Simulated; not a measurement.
All numbers below come from DFT PBE, scalar-relativistic, plane waves, PAW. Settings: cutoff 420 eV, Γ-centred meshes spaced at most about 0.3 Å⁻¹, and about 0.25 Å⁻¹ or finer for metals (2π included), Gaussian smearing. No spin polarisation.

All energies are static (0 K, no zero-point motion).

Compare these two cells of ScInSbP3, each relaxed at this level.

A.

```
Sc In Sb P
1.0
     4.97718    0.00000    0.00000
    -2.48859    4.31036    0.00000
     0.00000    0.00000    6.72403
Sc In Sb P
1 1 1 3
Cartesian
  0.0000 0.0000 3.3620
  2.4886 1.4368 3.3620
  0.0000 0.0000 0.0000
  0.0000 2.8736 1.1442
  0.0000 2.8736 5.5799
  0.0000 2.8736 3.3620
```

B.

```
Sc In Sb P
1.0
     5.00012    0.00000    0.00000
     0.00000    5.00012    0.00000
     0.00000    0.00000    5.76142
Sc In Sb P
1 1 1 3
Direct
  0.00000 0.00000 0.00000
  0.50000 0.50000 0.50000
  0.00000 0.00000 0.50000
  0.00000 0.50000 0.00000
  0.50000 0.00000 0.00000
  0.50000 0.50000 0.00000
```

Question: Which form is favoured at zero pressure, and by what margin per atom?

Answer: B is lower, by 0.33 eV/atom. A has space group P-6m2 (No. 187), 24.0 Å³/atom and no gap on its mesh; B has space group P4/mmm (No. 123), 24.0 Å³/atom and no gap. Counting P or Sb atoms around In and Sc (for each partner element, those within 1.25 times its shortest distance or 1.15 times the sum of covalent radii, where it is the nearest in units of that sum or under 1.3), A has Sc 5, In 3 and B has Sc 6, In 6. A holds P–P chains (shortest 2.22 Å); in B the shortest P–P distance is 2.50 Å, near bonding range too. In A, Sc is surrounded by 3 In at 2.87 Å, 3 P at 2.87 Å, 2 Sb at 3.36 Å and 6 P at 3.63 Å; around In lie 3 P at 2.87 Å and 3 Sc at 2.87 Å; Sb has 6 P at 3.09 Å and 2 Sc at 3.36 Å; P on a site of symmetry 3m is surrounded by 2 P at 2.22–2.29 Å, 3 Sb at 3.09 Å, 3 In at 3.63 Å and 3 Sc at 3.63 Å; 1 more site not described. In B, Sc has 4 P at 2.50 Å and 2 Sb at 2.88 Å; around In lie 2 P at 2.88 Å and 4 Sb at 3.54 Å; Sb has 2 Sc at 2.88 Å; P on a site of symmetry mmm is surrounded by 2 P at 2.50 Å and 2 Sc at 2.50 Å; 1 more site not described. Both come from invented guesses. The lowest form computed isn't among them: it has space group P-6m2 (No. 187), 22.4 Å³/atom and lies 189 meV/atom below the best shown.

Spin–orbit coupling, which can matter for Sb, is left out. Cells relaxed within their symmetry can be saddle points. Some candidate types were left out of the draw beforehand, so a known form may be missing.
